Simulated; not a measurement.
Below is a relaxed structure of HgSe. The cell was found from a structure generator's guess, not taken from experiment.

The calculation used DFT PBE, scalar-relativistic, plane waves, PAW. Cutoff 420 eV, Γ-centred mesh, Gaussian smearing, no spin polarisation.

```
CELL_PARAMETERS angstrom
6.86897 0.00000 0.00000
-3.43449 5.94871 0.00000
0.00000 0.00000 4.34390
ATOMIC_POSITIONS crystal
Hg 0.66376 0.66376 0.00000
Hg 0.33624 0.00000 0.33333
Hg 0.00000 0.33624 0.66667
Se 0.00000 0.60763 0.16667
Se 0.39237 0.39237 0.50000
Se 0.60763 0.00000 0.83333
```

Energies over the elements count from the elements' standard structures at the same level, with no fitted energy shifts. The references include crystalline Hg.

(1) Find its symmetry and describe it.

(2) How far does it lie from the elements in energy?

(3) Is it a metal?

Results:

(1) P3_121 (No. 152). Conventional cell: a = 6.869 Å, c = 4.344 Å. Hg has 2 Se at 2.63 Å and 2 Se at 2.86 Å; around Se lie 2 Hg at 2.63 Å and 2 Hg at 2.86 Å.

(2) −0.16 eV/atom. It lies below the elements, which doesn't yet make it stable against other compounds or structures.

(3) There is no gap on the 6×6×10 mesh, but valence and conduction bands meet within 0.015 eV, so at this level it has a zero gap rather than a metal's Fermi surface.

The last run used a 6×6×10 mesh (in the run's order of axes) for its 6-atom cell and Gaussian smearing of 0.10 eV. Spin–orbit coupling, which can matter for Hg, is left out. The reference form of Se is held partly by dispersion forces, which this level lacks. A structure relaxed within its symmetry needn't be a true minimum.

Wall time of the runs with 6 atoms in the input, where recorded: PBE single point, 2.3 s; PBE cell relaxation, 33 s. They ran on 4 threads of Arm Neoverse V2. Launch command: `dft run input.yaml --threads 4 --pin off --max-ram 8192MiB --backend cpu --events-out ev --progress --plain --runs-dir out`. This isn't a like-for-like benchmark. The hosts were shared, and the program was a development build.
